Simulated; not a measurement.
All numbers below come from DFT PBE, scalar-relativistic, plane waves, PAW. Settings: cutoff 420 eV, Γ-centred meshes spaced at most about 0.3 Å⁻¹, and about 0.25 Å⁻¹ or finer for metals (2π included), Gaussian smearing. No spin polarisation in the final relaxations.

Temperature and zero-point effects are left out. All come from trial cells, and lower structures may exist.

Question: These unrelaxed guesses for ZnAg₂S₂ are each relaxed within their symmetry. Order them by the energy at which they end, lowest first.
A.

```
Zn Ag S
1.0
     3.82321    0.00000    0.00000
    -1.91160    3.31099    0.00000
     0.00000    0.00000    6.56667
Zn Ag S
1 2 2
Direct
  0.00000 0.00000 0.00000
  0.66667 0.33333 0.35001
  0.33333 0.66667 0.64999
  0.33333 0.66667 0.27008
  0.66667 0.33333 0.72992
```

B.

```
Zn Ag S
1.0
     7.61008    0.00000    0.00000
     0.00000    7.61008    0.00000
     0.00000    0.00000    3.79348
Zn Ag S
2 4 4
Direct
  0.00000 0.00000 0.00000
  0.50000 0.50000 0.00000
  0.67446 0.17446 0.50000
  0.32554 0.82554 0.50000
  0.17446 0.32554 0.50000
  0.82554 0.67446 0.50000
  0.12678 0.62678 0.00000
  0.87322 0.37322 0.00000
  0.62678 0.87322 0.00000
  0.37322 0.12678 0.00000
```

C.

```
Zn Ag S
1.0
    -2.18600    2.18600    5.16979
     2.18600   -2.18600    5.16979
     2.18600    2.18600   -5.16979
Zn Ag S
1 2 2
Direct
  0.00000 0.00000 0.00000
  0.37500 0.37500 0.00000
  0.62500 0.62500 0.00000
  0.75000 0.25000 0.50000
  0.25000 0.75000 0.50000
```

D.

```
Zn Ag S
1.0
     1.99864   -7.09201    0.00000
     1.99864    7.09201    0.00000
     0.00000    0.00000    3.65955
Zn Ag S
1 2 2
Direct
  0.00000 0.00000 0.00000
  0.35922 0.64078 0.50000
  0.64078 0.35922 0.50000
  0.79872 0.20128 0.00000
  0.20128 0.79872 0.00000
```

Answer: A (ends in P-3m1, 0 meV/atom), D (ends in Cmmm, 47 meV/atom), B (ends in P4/mbm, 132 meV/atom), C (ends in I4/mmm, 0.35 eV/atom).

Cells relaxed within their symmetry can be saddle points. Some types were kept out of the candidates beforehand, so the set may lack a known form.

Run times: 4 of the runs behind this (PBE cell relaxation; inputs of 5 to 10 atoms) took 2 to 4.5 min of wall time each, on one thread of Arm Neoverse V1. Launch command: `dft run input.yaml --threads 1 --pin off --max-ram 2560MiB --backend cpu --events-out ev --progress --plain --runs-dir out`. The hosts were shared, and the program was a development build.
